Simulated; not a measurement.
# What DFT gives for Rb2HfF6

```xyz
9
Lattice="3.0904 5.3527 0.0000 -3.0904 5.3527 0.0000 0.0000 0.0000 4.8875" Properties=species:S:1:pos:R:3 pbc="T T T"
Hf    0.0000    0.0000    0.0000
F    -1.6441    4.5177    0.9873
F     0.0000    1.6700    0.9873
F     1.6441    4.5177    0.9873
F     1.6441    6.1877    3.9002
F    -1.6441    6.1877    3.9002
F     0.0000    9.0353    3.9002
Rb    0.0000    3.5685    3.2697
Rb    0.0000    7.1369    1.6178
```

Method: PBE, spin-orbit coupling; PAW, plane waves to 420 eV, 5×5×5 Γ-centred mesh, fermi-dirac occupations (width 0.0323 eV), atoms fixed.

The state carries no moments; the state need not be the lowest.

(1) Where is the largest force?

(2) Give the Bader charges.

(3) Which orbitals make up the band edges?

(4) Is there a gap, and of what kind?

Origin: a known structure type with other elements, at an estimated volume, so it need not be a known compound. Caveats: atoms or cell far from equilibrium.

Answers

(1) The largest is on F4 (and as large on other atoms): 2.24 eV/Å, components (-1.39, -0.80, 1.55). It makes 167° with the line to a nearest neighbour, Hf1 at 1.94 Å, pointing away from it.

(2) Bader charges in e: Rb +0.92, Hf +2.79, F -0.77. In the mean Hf gives up most and F takes most.

(3) Within 0.7 eV of the edges, the states project mainly on F p (98 %) below the gap and on Rb s (56 %) and Hf d (16 %) above it.

(4) The gap is 7.06 eV, direct at the points sampled. A semilocal functional usually gives too small a gap.

Time and hardware: the run behind this (9 atoms in its input) needed 65 s of wall time on 4 threads (processor not recorded). The program was a development build.
